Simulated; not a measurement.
An input:

```yaml
crystal:
  lattice:
    - [2.1836092432, 1.2607073843, 3.7336112389]
    - [-2.1836092432, 1.2607073843, 3.7336112389]
    - [0.0, -2.5214147687, 3.7336112389]
  atoms:
    - { symbol: Bi, position: [0.2371145473, 0.2371145473, 0.2371145473] }
    - { symbol: Bi, position: [0.7628854527, 0.7628854527, 0.7628854527] }
hamiltonian:
  xc: lda
  pseudopotentials:
    kind: paw
    paw:
      Bi: "pseudopotentials/Bi.paw"
basis:
  ecutwfc: 420
  fft_grid_basis: typed
kpoints:
  mp_grid: { grid: [14, 14, 14], shift: [0, 0, 0] }
magnetization:
  spin_polarized: false
scf:
  occupations: { method: fermi_dirac, width: 0.1 }
output:
  stress: true
```

Output

```
Warning: the record states the generating functional pbe (its physics header spells it `PBE`), which answers neither for hamiltonian.xc's functional nor for the lda family's — results may be inconsistent (PPs are generated against a specific XC)
Engine: dft, aarch64-unknown-linux-gnu
Pseudopotentials: kind: paw
Pseudopotential: Bi, paw, valence charge 15, recommended cutoff 420 eV (normal) 
Functional definition: SPW92
  exchange = slater_x
  correlation = pw_c
Crystal: 2 atoms, lattice volume = 61.669 Å³
Basis set: ecut = 420 eV, 1219 PW (Γ)
Bands: 19, of which v1, the nominal top of the filled ones, is band 15 counted from 1 (14 counted from 0)
Symmetry: 12 space group operations
Space group: R-3m (ITA 166), of the structure as read, at distance tolerance 4.0e-5 Å
k-points: 288 of 2744
Non-local potential: Bi, projectors of the file, l = 0: 2, l = 1: 2, l = 2: 2, l = 3: 2
PAW form: soft (Blöchl's): semilocal exchange-correlation on the pseudo side does not see the compensation charge
PAW frozen core: Bi, regenerated for the run's functional, and the local potential with it (the file was generated under x = pbe(κ = 0.804, μ = 0.2195149727645171), c = pbe(β = 0.06672455060314922))
PAW one-centre angular grid: Bi, 590 points (default); XC on 64 Gauss nodes
Initial density: superposition of atomic densities (neutral atoms: chi_scale 0, normalization atom), corrected by the library's trained network
Initial wavefunctions: pseudopotential atomic-orbital guess
Functional: x = slater, c = lda
SCF iter   1: F=—  HF=-24171.643178 eV  |F-HF|=—  |Δ(HF+E_count)|=         —  Δρ=3.87e-3  dr2=4.62e-3  ethr=1.77e-3  ⟨swp⟩=5.7  Hψ=25595  notcnv=0
SCF iter   2: F=—  HF=-24171.642564 eV  |F-HF|=—  |Δ(HF+E_count)|=   6.14e-4  Δρ=2.00e-3  dr2=1.21e-3  ethr=1.54e-5  ⟨swp⟩=2.5  Hψ=12452  notcnv=0
SCF iter   3: F=—  HF=-24171.642242 eV  |F-HF|=—  |Δ(HF+E_count)|=   3.22e-4  Δρ=2.36e-4  dr2=4.19e-5  ethr=4.03e-6  ⟨swp⟩=2.2  Hψ=9263  notcnv=0
SCF iter   4: F=—  HF=-24171.642223 eV  |F-HF|=—  |Δ(HF+E_count)|=   1.91e-5  Δρ=5.54e-5  dr2=2.41e-6  ethr=1.40e-7  ⟨swp⟩=3.0  Hψ=10243  notcnv=0
SCF iter   5: F=—  HF=-24171.642222 eV  |F-HF|=—  |Δ(HF+E_count)|=   8.74e-7  Δρ=2.34e-5  dr2=6.40e-7  ethr=8.04e-9  ⟨swp⟩=2.9  Hψ=10103  notcnv=0
SCF iter   6: F=-24171.642222 eV  HF=-24171.642222 eV  |F-HF|=3.25e-9  |Δ(HF+E_count)|=   9.94e-8  Δρ=6.11e-6  dr2=2.80e-8  ethr=3.33e-10  ⟨swp⟩=3.9  Hψ=23138  notcnv=0
SCF 1 converged in 6 iterations: F = -24171.642222 eV  dr2 = 2.80e-8
SCF converged after 6 iterations
Free energy (F): -24171.642222 eV
Harris-Foulkes:  -24171.642222 eV  (|F-HF|=3.25e-9)
Internal energy: -24171.629981 eV  (E = F + TS)
E sigma→0 (E₀):  -24171.636101 eV
Entropy (-TS):   -0.012241 eV (-6.121 meV/atom)
Fermi energy:    11.531485 eV
--- Per-component energies (eV) ---
  E_band       = -170.090913
  E_kinetic    = 610.935843
  E_local      = -2919.239495  (includes V_loc(G=0)·N_el)
  E_nonlocal   = 1126.598542
  E_hartree    = 940.668605
  E_xc         = -303.027329
  E_vxc        = -291.952927  (∫ρ·V_xc dr)
  E_paw        = -20705.679544  (= ΣΔE_a)
  E_vpaw       = -577.767237  (= ΣTr[D̂ρ^β])
  E_aug_tail   = -0.001045  (compensation charges beyond the density's cutoff)
  E_ewald      = -2921.875788
  E_core_change = -0.009770  (= ΣΔE_core)
  E_smearing   = -0.012241  (= −TS)
  E_closure    = -0.000000  (closes the sum)
  Σ components = -24171.642222   (vs F -24171.642222, Δ=0.00e0)
--- Stress (GPa, compression-positive) ---
        5.724348       0.000000       0.000000
        0.000000       5.724348       0.000000
       -0.000000       0.000000       5.106007
  P = ⅓ Tr σ = 5.5182 GPa (55.182 kbar)
```

Time and hardware: a run of the calculation behind this (2 atoms in its input) took 7.1 s (wall time) on 4 threads (processor not recorded). The program was a development build.
